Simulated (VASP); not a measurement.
# BAs: an input that fails (parallel tempering)

BAs, F-43m (no. 216), 8 atoms in the cell.

01/INCAR:
```
GGA = PE
PREC = Normal
ENCUT = 320
EDIFF = 1e-05
NELMIN = 4
NELM = 60
ALGO = Normal
LREAL = Auto
LASPH = .TRUE.
ISMEAR = 0
SIGMA = 0.05
ISYM = 0
LWAVE = .FALSE.
LCHARG = .FALSE.
IBRION = 0
NSW = 200
POTIM = 1.0
ISIF = 2
RANDOM_SEED = 731778 0 0
MDALGO = 3
LANGEVIN_GAMMA = 10 10
IMAGES = 3
LTEMPER = .TRUE.
NTEMPER = 5
TEBEG = 500
TEEND = 500
```

02/INCAR:
```
GGA = PE
PREC = Normal
ENCUT = 320
EDIFF = 1e-05
NELMIN = 4
NELM = 60
ALGO = Normal
LREAL = Auto
LASPH = .TRUE.
ISMEAR = 0
SIGMA = 0.05
ISYM = 0
LWAVE = .FALSE.
LCHARG = .FALSE.
IBRION = 0
NSW = 200
POTIM = 1.0
ISIF = 2
RANDOM_SEED = 731779 0 0
MDALGO = 3
LANGEVIN_GAMMA = 10 10
IMAGES = 3
LTEMPER = .TRUE.
NTEMPER = 5
TEBEG = 1000
TEEND = 1000
```

03/INCAR:
```
GGA = PE
PREC = Normal
ENCUT = 320
EDIFF = 1e-05
NELMIN = 4
NELM = 60
ALGO = Normal
LREAL = Auto
LASPH = .TRUE.
ISMEAR = 0
SIGMA = 0.05
ISYM = 0
LWAVE = .FALSE.
LCHARG = .FALSE.
IBRION = 0
NSW = 200
POTIM = 1.0
ISIF = 2
RANDOM_SEED = 731780 0 0
MDALGO = 3
LANGEVIN_GAMMA = 10 10
IMAGES = 3
LTEMPER = .TRUE.
NTEMPER = 5
TEBEG = 1500
TEEND = 1500
```

INCAR:
```
SYSTEM = BAs
ALGO     = Normal         ! electronic algorithm
EDIFF    = 1E-5           ! SCF threshold, eV
ENCUT    = 320            ! plane-wave cutoff, eV
GGA      = PE             ! functional
IBRION   = 0              ! ionic algorithm
IMAGES   = 3            
ISIF     = 2              ! what is computed and relaxed
ISMEAR   = 0              ! smearing method
ISYM     = 0            
LANGEVIN_GAMMA= 10 10        
LASPH    = .TRUE.         ! aspherical terms in the spheres
LCHARG   = .FALSE.        ! write CHGCAR
LREAL    = Auto         
LTEMPER  = .TRUE.       
LWAVE    = .FALSE.        ! write WAVECAR
MDALGO   = 3            
NELM     = 60             ! most SCF steps
NELMIN   = 4            
NSW      = 200            ! ionic steps
NTEMPER  = 5            
POTIM    = 1.0            ! step
PREC     = Normal         ! precision mode
RANDOM_SEED= 731778 0 0   
SIGMA    = 0.05           ! smearing width, eV
TEBEG    = 500          
TEEND    = 500           
```

KPOINTS:
```
k-points
0
Monkhorst-Pack
  2 2 2
```

01/POSCAR:
```
BAs
1.0
    4.7770000000      0.0000000000      0.0000000000
    0.0000000000      4.7770000000      0.0000000000
    0.0000000000      0.0000000000      4.7770000000
As B
4 4
Direct
    0.2500000000      0.2500000000      0.2500000000
    0.2500000000      0.7500000000      0.7500000000
    0.7500000000      0.2500000000      0.7500000000
    0.7500000000      0.7500000000      0.2500000000
    0.0000000000      0.0000000000      0.0000000000
    0.0000000000      0.5000000000      0.5000000000
    0.5000000000      0.0000000000      0.5000000000
    0.5000000000      0.5000000000      0.0000000000
```

02/POSCAR:
```
BAs
1.0
    4.7770000000      0.0000000000      0.0000000000
    0.0000000000      4.7770000000      0.0000000000
    0.0000000000      0.0000000000      4.7770000000
As B
4 4
Direct
    0.2500000000      0.2500000000      0.2500000000
    0.2500000000      0.7500000000      0.7500000000
    0.7500000000      0.2500000000      0.7500000000
    0.7500000000      0.7500000000      0.2500000000
    0.0000000000      0.0000000000      0.0000000000
    0.0000000000      0.5000000000      0.5000000000
    0.5000000000      0.0000000000      0.5000000000
    0.5000000000      0.5000000000      0.0000000000
```

03/POSCAR:
```
BAs
1.0
    4.7770000000      0.0000000000      0.0000000000
    0.0000000000      4.7770000000      0.0000000000
    0.0000000000      0.0000000000      4.7770000000
As B
4 4
Direct
    0.2500000000      0.2500000000      0.2500000000
    0.2500000000      0.7500000000      0.7500000000
    0.7500000000      0.2500000000      0.7500000000
    0.7500000000      0.7500000000      0.2500000000
    0.0000000000      0.0000000000      0.0000000000
    0.0000000000      0.5000000000      0.5000000000
    0.5000000000      0.0000000000      0.5000000000
    0.5000000000      0.5000000000      0.0000000000
```

Commands:
```
cat potpaw_PBE.64/As/POTCAR potpaw_PBE.64/B/POTCAR > POTCAR
mpirun -np 4 vasp_std > vasp.out
```

VASP stops with:
```
M_divide: can not subdivide            4 nodes by           3
```

Cause: ranks not divisible by the images.

Timing: the VASP run behind this (8 atoms in its input) lasted 0.5 s of wall time on 4 MPI ranks of Intel Xeon 6975P-C (Granite Rapids). The host was shared, so the time is rough.
